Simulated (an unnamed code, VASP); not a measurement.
## RbCl: VASP beside the unnamed code

File INCAR:

```
  PREC = Accurate
  ENCUT = 520
  EDIFF = 1E-6
  ISMEAR = 0
  SIGMA = 0.02
  LREAL = False
  LASPH = True
  NELM = 100
  ALGO = Fast
  ISIF = 2
  LWAVE = False
  LCHARG = False
  GGA = PE
  NBANDS = 15
```

Contents of KPOINTS:

```
regular mesh
0
Gamma
  6 6 6
```

POSCAR

```
RbCl
1.0
    3.8790439318      0.0000000000      0.0000000000
    0.0000000000      3.8790439318      0.0000000000
    0.0000000000      0.0000000000      3.8790439318
Rb Cl
1 1
Direct
    0.5000000000      0.5000000000      0.5000000000
    0.0000000000      0.0000000000      0.0000000000
```

Input for the unnamed code:

```yaml
crystal:
  lattice:
    - [3.8790439318, 0.0, 0.0]
    - [0.0, 3.8790439318, 0.0]
    - [0.0, 0.0, 3.8790439318]
  atoms:
    - { symbol: Rb, position: [0.5, 0.5, 0.5] }
    - { symbol: Cl, position: [0.0, 0.0, 0.0] }
basis:
  ecutwfc: 420
kpoints:
  mp_grid: { grid: [6, 6, 6] }
hamiltonian:
  xc: pbe
scf:
  occupations: { method: gaussian, width: 0.02 }
output:
  forces: true
  stress: true
  eigenvalues: true
```

Alike in both runs: task single point; functional PBE; k mesh 6 × 6 × 6; occupations gaussian, width 0.02 eV; no spin polarisation.

```csv
,VASP,unnamed code
version,VASP 6.6.1,unnamed code
potentials or method,"VASP PAW PBE potentials, release 64 (Rb_sv, Cl)","scalar-relativistic, plane waves, PAW"
plane-wave cutoff (eV),520,420
valence electrons in the cell,16,16
```

|  | VASP | unnamed code | unnamed code less VASP |
| --- | --- | --- | --- |
| gap on the k mesh at the Fermi level (eV) | 5.17 | 5.18 | +0.003 |
| least direct gap on the mesh (eV) | 5.26 | 5.26 | +0.001 |
| pressure (GPa) | 2.0 | 1.9 | -0.02 |

A k mesh can miss the band edges. PBE gaps usually lie below the measured ones, often by a third to a half.

Run times:

|  | VASP | unnamed code |
| --- | --- | --- |
| wall time | not given | 1.9 s |
| run on | 1 core | 1 thread |
| processor | Intel Xeon Platinum 8488C (Sapphire Rapids) | Arm Neoverse V2 |
| launch command | `mpirun -np 1 vasp_std > vasp.out` | `dft run input.yaml --threads 1 --pin off --max-ram 2048MiB --backend cpu --events-out ev --progress --plain --runs-dir out` |

Each time is that of a single run on a shared host, so it is rough. A run may also have computed things that aren't shown. The unnamed code was a development build.
